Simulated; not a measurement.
**SrHI: a short molecular-dynamics run**

Aim: set SrHI (a defect cell, 6 atoms, not relaxed) in motion for 40 steps of 0.5 fs under a Langevin thermostat at 300 K, and see how temperature, energy and positions respond.

All numbers below are computed with an electronic-structure code (DFT PBEsol, plane waves, PAW, scalar-relativistic, no spin polarisation).

### 1 The structure to begin with

The cell holds 6 atoms (H2I2Sr2): a = 4.344 Å, b = 4.335 Å, c = 8.404 Å, α = 90.32°, β = 90.18°, γ = 89.91°.

As a file:

```xyz
6
Lattice="4.3437 0.0032 -0.0067 0.0032 4.3349 -0.0121 -0.0129 -0.0234 8.4043" Properties=species:S:1:pos:R:3 pbc="T T T"
Sr    0.0435    2.0625    1.7379
Sr    2.1466   -0.0066    6.6867
I     4.3021    4.3122    8.2923
H     2.2424    2.1699    0.0162
I     4.2910    2.0848    5.8034
H     2.1871    4.3090    2.5343
```

### 2 Molecular dynamics

input.yaml

```yaml
crystal:
  lattice:
    - [4.343659, 0.003233, -0.006696]
    - [0.003233, 4.334859, -0.012091]
    - [-0.012945, -0.023375, 8.404285]
  atoms:
    - { symbol: Sr, position: [0.010269, 0.476911, 0.207487] }
    - { symbol: Sr, position: [0.496553, 0.002397, 0.796033] }
    - { symbol: I, position: [0.99264, 0.99937, 0.988905] }
    - { symbol: H, position: [0.515877, 0.500208, 0.003054] }
    - { symbol: I, position: [0.989585, 0.483934, 0.692018] }
    - { symbol: H, position: [0.503674, 0.995297, 0.303379] }
kpoints:
  mp_grid: { grid: [3, 3, 2] }
magnetization:
  spin_polarized: false
scf:
  occupations: { method: gaussian, width: 0.1 }
hamiltonian:
  pseudopotentials: { kind: paw }
  xc: pbesol
basis:
  ecutwfc: 420
md:
  timestep: 0.5
  n_steps: 40
  ensemble: nvt_langevin
  temperature: 300.0
  initial_velocities: maxwell_boltzmann
  seed: 506546
```

Started as:

```sh
> dft run input.yaml --threads 2 --pin off --max-ram 2560MiB --backend cpu --events-out ev --progress --plain --runs-dir out
```

Log:

```text
Warning: md: disabling space-group detection — thermal motion breaks the input geometry's symmetry, so no spatial operation reduces the k-mesh or symmetrises the density; time reversal is kept, so that k and −k are solved as one point where they differ and the mesh holds both, and exact exchange and, on two spinor components, a DFT+U term hold to it where the run has them: on two components no moment then forms, and a state that bears one, which a typed moment (crystal.atoms[].spin; refused beside efield: under a hybrid functional) reaches, can lie lower, under hf by electronvolts; crystal.symmetry.detect: false (a key that needs symmetry detection or time reversal refuses this as the deck is read) with time_reversal: false beside it drops time reversal too
Warning: RAYON_NUM_THREADS=2 ignored (pool sized by the plan → 2); use --threads N
Engine: dft, x86_64-unknown-linux-gnu
Pseudopotentials: kind: paw
Pseudopotential: Sr, paw, valence charge 10, recommended cutoff 420 eV (normal), Sr.paw
Pseudopotential: I, paw, valence charge 17, recommended cutoff 420 eV (normal), I.paw
Pseudopotential: H, paw, valence charge 1, recommended cutoff 420 eV (normal), H.paw
Functional definition: PBEsol
  exchange = pbesol_x
  correlation = pbesol_c
Crystal: 6 atoms, lattice volume = 158.244 Å³
Basis set: ecut = 420 eV, 3095 PW (Γ), exchange–correlation on 60×60×120 points (8 copies of the dense FFT grid, shifted against one another)
Bands: 34, of which v1, the nominal top of the filled ones, is band 28 counted from 1 (27 counted from 0)
Symmetry: 1 space group operations
k-points: 10 of 18 (time reversal used)
Non-local potential: Sr, projectors of the file, l = 0: 3, l = 1: 2, l = 2: 2
Non-local potential: I, projectors of the file, l = 0: 2, l = 1: 2, l = 2: 2, l = 3: 2
Non-local potential: H, projectors of the file, l = 0: 2, l = 1: 1
PAW form: soft (Blöchl's): semilocal exchange-correlation on the pseudo side does not see the compensation charge
PAW frozen core: Sr, regenerated for the run's functional, and the local potential with it (the file was generated under x = pbe(κ = 0.804, μ = 0.2195149727645171), c = pbe(β = 0.06672455060314922))
PAW frozen core: I, regenerated for the run's functional, and the local potential with it (the file was generated under x = pbe(κ = 0.804, μ = 0.2195149727645171), c = pbe(β = 0.06672455060314922))
PAW one-centre angular grid: Sr, 110 points (default); XC on 64 Gauss nodes
PAW one-centre angular grid: I, 590 points (default); XC on 64 Gauss nodes
PAW one-centre angular grid: H, 110 points (default); XC on 64 Gauss nodes
Initial density: superposition of atomic densities (neutral atoms: chi_scale 0, normalization atom), corrected by the library's trained network
Initial wavefunctions: pseudopotential atomic-orbital guess
Functional: x = pbesol(κ = 0.804, μ = 0.12345679012345678), c = pbesol(β = 0.046)
SCF iter   1: F=—  HF=-21882.985801 eV  |F-HF|=—  |Δ(HF+E_count)|=         —  Δρ=5.09e-3  dr2=4.47e-2  ethr=1.77e-3  ⟨swp⟩=10.3  Hψ=1996  notcnv=0
preconditioner: auto → Resta (q_TF=auto, 2.295 Å⁻¹)  ε∞=2.6  [insulator: Δε(μ)=2.624 eV  Ē_g=13.101 eV  σ=0.100 eV  W_gap=1.00  n_scr=38 (ndim 8)  ℏωp=16.7 eV  f_vac=0.115  D(μ)=0.00/eV (n_scr^D=0)  ε∞_Penn≈2.6]
SCF iter   2: F=—  HF=-21882.977826 eV  |F-HF|=—  |Δ(HF+E_count)|=   7.97e-3  Δρ=2.14e-3  dr2=7.75e-3  ethr=7.99e-5  ⟨swp⟩=2.0  Hψ=575  notcnv=0
SCF iter   3: F=—  HF=-21882.977683 eV  |F-HF|=—  |Δ(HF+E_count)|=   1.43e-4  Δρ=4.22e-4  dr2=2.97e-4  ethr=1.38e-5  ⟨swp⟩=2.4  Hψ=481  notcnv=0
SCF iter   4: F=—  HF=-21882.977815 eV  |F-HF|=—  |Δ(HF+E_count)|=   1.32e-4  Δρ=1.59e-4  dr2=5.53e-5  ethr=5.30e-7  ⟨swp⟩=2.0  Hψ=603  notcnv=0
SCF iter   5: F=—  HF=-21882.977857 eV  |F-HF|=—  |Δ(HF+E_count)|=   4.21e-5  Δρ=3.23e-5  dr2=2.24e-6  ethr=9.87e-8  ⟨swp⟩=2.0  Hψ=403  notcnv=0
SCF iter   6: F=—  HF=-21882.977859 eV  |F-HF|=—  |Δ(HF+E_count)|=   2.46e-6  Δρ=1.27e-5  dr2=4.62e-7  ethr=4.01e-9  ⟨swp⟩=2.0  Hψ=605  notcnv=0
SCF iter   7: F=—  HF=-21882.977859 eV  |F-HF|=—  |Δ(HF+E_count)|=   1.74e-7  Δρ=4.11e-6  dr2=4.41e-8  ethr=8.24e-10  ⟨swp⟩=2.0  Hψ=603  notcnv=0
SCF iter   8: F=-21882.977859 eV  HF=-21882.977859 eV  |F-HF|=1.89e-10  |Δ(HF+E_count)|=   4.09e-8  Δρ=1.12e-6  dr2=2.42e-9  ethr=1.07e-11  ⟨swp⟩=6.0  Hψ=1333  notcnv=0
SCF 1 converged in 8 iterations: F = -21882.977859 eV  dr2 = 2.42e-9
md step     0: t =     0.00 fs  T =   250.0 K  F+E_penalty+E_count = -21882.97785940 eV  E_kin = 0.193890 eV  (8 SCF iters)
[... 11 lines left out ...]
md step     1: t =     0.50 fs  T =   259.5 K  F+E_penalty+E_count = -21882.97518173 eV  E_kin = 0.201287 eV  (6 SCF iters)
[... 9 lines left out ...]
md step     2: t =     1.00 fs  T =   231.5 K  F+E_penalty+E_count = -21882.97293898 eV  E_kin = 0.179509 eV  (6 SCF iters)
[... 1 line left out ...]
md step     3: t =     1.50 fs  T =   238.5 K  F+E_penalty+E_count = -21882.97154850 eV  E_kin = 0.184995 eV  (6 SCF iters)
md step     4: t =     2.00 fs  T =   234.0 K  F+E_penalty+E_count = -21882.97096630 eV  E_kin = 0.181495 eV  (6 SCF iters)
md step     5: t =     2.50 fs  T =   227.7 K  F+E_penalty+E_count = -21882.97084012 eV  E_kin = 0.176590 eV  (4 SCF iters)
md step     6: t =     3.00 fs  T =   217.9 K  F+E_penalty+E_count = -21882.97137746 eV  E_kin = 0.168963 eV  (4 SCF iters)
md step     7: t =     3.50 fs  T =   215.0 K  F+E_penalty+E_count = -21882.97260622 eV  E_kin = 0.166734 eV  (3 SCF iters)
md step     8: t =     4.00 fs  T =   200.2 K  F+E_penalty+E_count = -21882.97402258 eV  E_kin = 0.155293 eV  (4 SCF iters)
md step     9: t =     4.50 fs  T =   206.9 K  F+E_penalty+E_count = -21882.97546179 eV  E_kin = 0.160490 eV  (4 SCF iters)
md step    10: t =     5.00 fs  T =   209.5 K  F+E_penalty+E_count = -21882.97730742 eV  E_kin = 0.162463 eV  (6 SCF iters)
md step    11: t =     5.50 fs  T =   217.6 K  F+E_penalty+E_count = -21882.97984650 eV  E_kin = 0.168776 eV  (4 SCF iters)
md step    12: t =     6.00 fs  T =   231.3 K  F+E_penalty+E_count = -21882.98324647 eV  E_kin = 0.179400 eV  (4 SCF iters)
md step    13: t =     6.50 fs  T =   217.6 K  F+E_penalty+E_count = -21882.98754538 eV  E_kin = 0.168750 eV  (4 SCF iters)
md step    14: t =     7.00 fs  T =   242.7 K  F+E_penalty+E_count = -21882.99306155 eV  E_kin = 0.188228 eV  (3 SCF iters)
md step    15: t =     7.50 fs  T =   262.0 K  F+E_penalty+E_count = -21882.99980910 eV  E_kin = 0.203202 eV  (4 SCF iters)
md step    16: t =     8.00 fs  T =   276.8 K  F+E_penalty+E_count = -21883.00723884 eV  E_kin = 0.214709 eV  (4 SCF iters)
md step    17: t =     8.50 fs  T =   311.8 K  F+E_penalty+E_count = -21883.01503999 eV  E_kin = 0.241806 eV  (4 SCF iters)
md step    18: t =     9.00 fs  T =   317.0 K  F+E_penalty+E_count = -21883.02313867 eV  E_kin = 0.245815 eV  (3 SCF iters)
md step    19: t =     9.50 fs  T =   320.1 K  F+E_penalty+E_count = -21883.03190328 eV  E_kin = 0.248282 eV  (4 SCF iters)
md step    20: t =    10.00 fs  T =   337.1 K  F+E_penalty+E_count = -21883.04174396 eV  E_kin = 0.261410 eV  (6 SCF iters)
md step    21: t =    10.50 fs  T =   327.1 K  F+E_penalty+E_count = -21883.05224511 eV  E_kin = 0.253704 eV  (4 SCF iters)
md step    22: t =    11.00 fs  T =   350.8 K  F+E_penalty+E_count = -21883.06290467 eV  E_kin = 0.272097 eV  (4 SCF iters)
md step    23: t =    11.50 fs  T =   343.6 K  F+E_penalty+E_count = -21883.07428432 eV  E_kin = 0.266510 eV  (4 SCF iters)
md step    24: t =    12.00 fs  T =   354.1 K  F+E_penalty+E_count = -21883.08671020 eV  E_kin = 0.274645 eV  (4 SCF iters)
md step    25: t =    12.50 fs  T =   340.7 K  F+E_penalty+E_count = -21883.09976506 eV  E_kin = 0.264230 eV  (3 SCF iters)
md step    26: t =    13.00 fs  T =   357.2 K  F+E_penalty+E_count = -21883.11322978 eV  E_kin = 0.277017 eV  (4 SCF iters)
md step    27: t =    13.50 fs  T =   380.7 K  F+E_penalty+E_count = -21883.12746733 eV  E_kin = 0.295219 eV  (4 SCF iters)
md step    28: t =    14.00 fs  T =   380.2 K  F+E_penalty+E_count = -21883.14209599 eV  E_kin = 0.294880 eV  (4 SCF iters)
md step    29: t =    14.50 fs  T =   380.8 K  F+E_penalty+E_count = -21883.15660563 eV  E_kin = 0.295299 eV  (3 SCF iters)
md step    30: t =    15.00 fs  T =   405.3 K  F+E_penalty+E_count = -21883.17109290 eV  E_kin = 0.314366 eV  (6 SCF iters)
md step    31: t =    15.50 fs  T =   429.9 K  F+E_penalty+E_count = -21883.18546932 eV  E_kin = 0.333430 eV  (4 SCF iters)
md step    32: t =    16.00 fs  T =   457.8 K  F+E_penalty+E_count = -21883.20022957 eV  E_kin = 0.355069 eV  (4 SCF iters)
md step    33: t =    16.50 fs  T =   468.5 K  F+E_penalty+E_count = -21883.21570850 eV  E_kin = 0.363349 eV  (4 SCF iters)
md step    34: t =    17.00 fs  T =   505.7 K  F+E_penalty+E_count = -21883.23166408 eV  E_kin = 0.392171 eV  (4 SCF iters)
md step    35: t =    17.50 fs  T =   518.9 K  F+E_penalty+E_count = -21883.24770458 eV  E_kin = 0.402442 eV  (3 SCF iters)
md step    36: t =    18.00 fs  T =   555.2 K  F+E_penalty+E_count = -21883.26397502 eV  E_kin = 0.430628 eV  (4 SCF iters)
md step    37: t =    18.50 fs  T =   583.6 K  F+E_penalty+E_count = -21883.28096317 eV  E_kin = 0.452616 eV  (4 SCF iters)
md step    38: t =    19.00 fs  T =   597.5 K  F+E_penalty+E_count = -21883.29856642 eV  E_kin = 0.463410 eV  (4 SCF iters)
md step    39: t =    19.50 fs  T =   626.8 K  F+E_penalty+E_count = -21883.31646080 eV  E_kin = 0.486105 eV  (4 SCF iters)
[... 9 lines left out ...]
md step    40: t =    20.00 fs  T =   638.9 K  F+E_penalty+E_count = -21883.33422751 eV  E_kin = 0.495467 eV  (6 SCF iters)
SCF converged after 6 iterations
Free energy (F): -21883.334228 eV
Harris-Foulkes:  -21883.334228 eV  (|F-HF|=2.15e-9)
Internal energy: -21883.334228 eV  (E = F + TS)
E sigma→0 (E₀):  -21883.334228 eV
Fermi energy:    7.579884 eV
--- Per-component energies (eV) ---
  E_band       = -972.430588
  E_kinetic    = 906.786321
  E_local      = -6942.214460  (includes V_loc(G=0)·N_el)
  E_nonlocal   = 232.978893
  E_hartree    = 3179.833894
  E_xc         = -620.129719
  E_vxc        = -609.345209  (∫ρ·V_xc dr)
  E_paw        = -14764.278561  (= ΣΔE_a)
  E_vpaw       = -920.302810  (= ΣTr[D̂ρ^β])
  E_aug_tail   = -0.002006  (compensation charges beyond the density's cutoff)
  E_ewald      = -3877.401569
  E_core_change = 1.092979  (= ΣΔE_core)
  E_smearing   = -0.000000  (= −TS)
  E_closure    = 0.000000  (closes the sum)
  Σ components = -21883.334228   (vs F -21883.334228, Δ=0.00e0)
--- Forces (eV/Å), atoms counted from 1 ---
  atom   1  Sr     0.16352499     0.69662586     2.00000345
  atom   2  Sr    -0.36451793    -0.16663973    -1.78548952
  atom   3  I     -0.28214571    -0.65460102     1.95990529
  atom   4  H      0.27776920    -0.15913819    -0.08186240
  atom   5  I      0.12474705     0.22100421    -2.25663242
  atom   6  H      0.08063164     0.06271721     0.16410104
  max |Σ_I F_I| component: 3.17e-5 eV/Å
--- MD trajectory: 40 steps, t = 0.0 → 20.0 fs ---
  final state: T = 638.9 K   F+E_penalty+E_count = -21883.33422751 eV   E_kin = 0.495467 eV
```

Wall time 66 s (2 threads of an x86-64 CPU, shared host); peak memory 0.5 GiB.

### 3 Frames and traces

The trajectory, every 2 steps (energies from step 0); msd is the mean square displacement from the start, the centre of mass held:

```
time (fs)  T (K)  potential energy change (meV/atom)  msd H (Å²)  msd Sr (Å²)  msd I (Å²)
      0.0    250                                 0.0       0.000        0.000       0.000
      1.0    231                                 0.8       0.001        0.000       0.000
      2.0    234                                 1.1       0.004        0.000       0.000
      3.0    218                                 1.1       0.009        0.000       0.000
      4.0    200                                 0.6       0.015        0.000       0.000
      5.0    209                                 0.1       0.023        0.000       0.000
      6.0    231                                -0.9       0.032        0.000       0.000
      7.0    243                                -2.5       0.042        0.000       0.000
      8.0    277                                -4.9       0.053        0.000       0.000
      9.0    317                                -7.5       0.067        0.000       0.000
     10.0    337                               -10.6       0.080        0.000       0.000
     11.0    351                               -14.2       0.094        0.001       0.000
     12.0    354                               -18.1       0.106        0.001       0.000
     13.0    357                               -22.6       0.117        0.001       0.001
     14.0    380                               -27.4       0.127        0.001       0.001
     15.0    405                               -32.2       0.138        0.002       0.001
     16.0    458                               -37.1       0.151        0.002       0.001
     17.0    506                               -42.3       0.165        0.002       0.001
     18.0    555                               -47.7       0.179        0.003       0.001
     19.0    598                               -53.5       0.191        0.003       0.001
     20.0    639                               -59.4       0.203        0.004       0.001
```

time (fs), T (K) and a bar:
```
      0.0        250 ###
      1.0        231 ##
      1.5        239 ##
      2.5        228 #
      3.5        215 #
      4.5        207 
      5.0        209 
      6.0        231 ##
      7.0        243 ##
      8.0        277 #####
      8.5        312 #######
      9.5        320 ########
     10.5        327 ########
     11.5        344 #########
     12.0        354 ##########
     13.0        357 ##########
     14.0        380 ############
     15.0        405 ##############
     15.5        430 ###############
     16.5        468 ##################
     17.5        519 ######################
     18.5        584 ##########################
     19.0        598 ###########################
     20.0        639 ##############################
```

### 4 Frames from the trajectory

Positions (Å) and forces (eV/Å):

```xyz
6
Lattice="4.344 0.003 -0.007 0.003 4.335 -0.012 -0.013 -0.023 8.404" Properties=species:S:1:pos:R:3:forces:R:3 pbc="T T T" time_fs=2.5 T=228 dE=0.0070
Sr    0.049    2.060    1.738    0.118    0.906    2.348
Sr    2.146   -0.005    6.685   -0.368   -0.258   -2.635
I     4.304    4.311    8.291    0.292   -0.934    2.666
H     2.223    2.254    0.033   -0.118   -0.163   -0.001
I     4.287    2.087    5.806    0.120    0.374   -2.331
H     2.139    4.361    2.529   -0.044    0.076   -0.048
6
Lattice="4.344 0.003 -0.007 0.003 4.335 -0.012 -0.013 -0.023 8.404" Properties=species:S:1:pos:R:3:forces:R:3 pbc="T T T" time_fs=5.0 T=209 dE=0.0006
Sr    0.053    2.057    1.739    0.142    0.907    2.330
Sr    2.147   -0.004    6.680   -0.359   -0.270   -2.580
I     4.307    4.309    8.291    0.224   -0.846    2.629
H     2.201    2.325    0.045   -0.086   -0.253   -0.017
I     4.283    2.090    5.809    0.128    0.361   -2.337
H     2.102    4.414    2.511   -0.049    0.101   -0.026
6
Lattice="4.344 0.003 -0.007 0.003 4.335 -0.012 -0.013 -0.023 8.404" Properties=species:S:1:pos:R:3:forces:R:3 pbc="T T T" time_fs=7.5 T=262 dE=-0.0220
Sr    0.057    2.055    1.742    0.161    0.889    2.301
Sr    2.148   -0.003    6.673   -0.356   -0.273   -2.501
I     4.309    4.306    8.293    0.139   -0.759    2.566
H     2.161    2.379    0.051   -0.026   -0.320   -0.030
I     4.280    2.093    5.810    0.133    0.340   -2.333
H     2.070    4.475    2.492   -0.050    0.123   -0.003
6
Lattice="4.344 0.003 -0.007 0.003 4.335 -0.012 -0.013 -0.023 8.404" Properties=species:S:1:pos:R:3:forces:R:3 pbc="T T T" time_fs=10.0 T=337 dE=-0.0639
Sr    0.061    2.053    1.746    0.179    0.850    2.256
Sr    2.149   -0.002    6.664   -0.375   -0.267   -2.391
I     4.311    4.302    8.296    0.044   -0.676    2.480
H     2.103    2.409    0.055    0.061   -0.357   -0.049
I     4.278    2.097    5.810    0.136    0.314   -2.323
H     2.029    4.538    2.470   -0.045    0.136    0.027
6
Lattice="4.344 0.003 -0.007 0.003 4.335 -0.012 -0.013 -0.023 8.404" Properties=species:S:1:pos:R:3:forces:R:3 pbc="T T T" time_fs=12.5 T=341 dE=-0.1219
Sr    0.065    2.051    1.753    0.193    0.815    2.206
Sr    2.151    0.000    6.653   -0.381   -0.255   -2.263
I     4.314    4.298    8.300   -0.059   -0.632    2.375
H     2.050    2.408    0.041    0.141   -0.358   -0.056
I     4.276    2.100    5.808    0.138    0.293   -2.313
H     1.983    4.589    2.458   -0.032    0.136    0.051
6
Lattice="4.344 0.003 -0.007 0.003 4.335 -0.012 -0.013 -0.023 8.404" Properties=species:S:1:pos:R:3:forces:R:3 pbc="T T T" time_fs=15.0 T=405 dE=-0.1932
Sr    0.069    2.049    1.761    0.196    0.778    2.148
Sr    2.151    0.001    6.642   -0.378   -0.238   -2.113
I     4.316    4.295    8.305   -0.145   -0.621    2.248
H     2.009    2.374    0.031    0.198   -0.317   -0.069
I     4.274    2.104    5.807    0.138    0.276   -2.299
H     1.934    4.632    2.442   -0.009    0.123    0.085
6
Lattice="4.344 0.003 -0.007 0.003 4.335 -0.012 -0.013 -0.023 8.404" Properties=species:S:1:pos:R:3:forces:R:3 pbc="T T T" time_fs=17.5 T=519 dE=-0.2698
Sr    0.073    2.048    1.770    0.185    0.733    2.078
Sr    2.152    0.002    6.629   -0.376   -0.206   -1.956
I     4.317    4.290    8.311   -0.227   -0.626    2.114
H     1.964    2.315    0.012    0.257   -0.248   -0.080
I     4.273    2.108    5.804    0.132    0.250   -2.283
H     1.887    4.680    2.425    0.030    0.097    0.126
6
Lattice="4.344 0.003 -0.007 0.003 4.335 -0.012 -0.013 -0.023 8.404" Properties=species:S:1:pos:R:3:forces:R:3 pbc="T T T" time_fs=20.0 T=639 dE=-0.3564
Sr    0.078    2.046    1.780    0.164    0.697    2.000
Sr    2.151    0.004    6.614   -0.365   -0.167   -1.785
I     4.318    4.285    8.318   -0.282   -0.655    1.960
H     1.941    2.242   -0.013    0.278   -0.159   -0.082
I     4.273    2.113    5.799    0.125    0.221   -2.257
H     1.849    4.726    2.414    0.081    0.063    0.164
```

### 5 Results

| quantity | value |
| --- | --- |
| length | 40 steps of 0.5 fs |
| temperature, first and last step | 250 and 639 K |
| temperature, second half | mean 445 K, from 327 to 639 K |
| potential energy, second half | -33 meV/atom from the start |
| mean square displacement, second half | H 0.141, Sr 0.002, I 0.001 Å² |

In words: Against a set 300 K the second half averages 445 K, going from 337 to 639 K over that half; the potential energy of that half lies 33 meV/atom under the start, so the atoms have moved to lower-lying arrangements, and the energy set free heats the cell. No atom gets farther than 0.55 Å from its start, with the drift of the whole removed, against a typical distance of 2.7 Å between sites at the start. Averages from a run of 20 fs with 6 atoms are rough. The nuclei move classically, without zero-point motion, which matters most for hydrogen. The k-mesh is coarse.
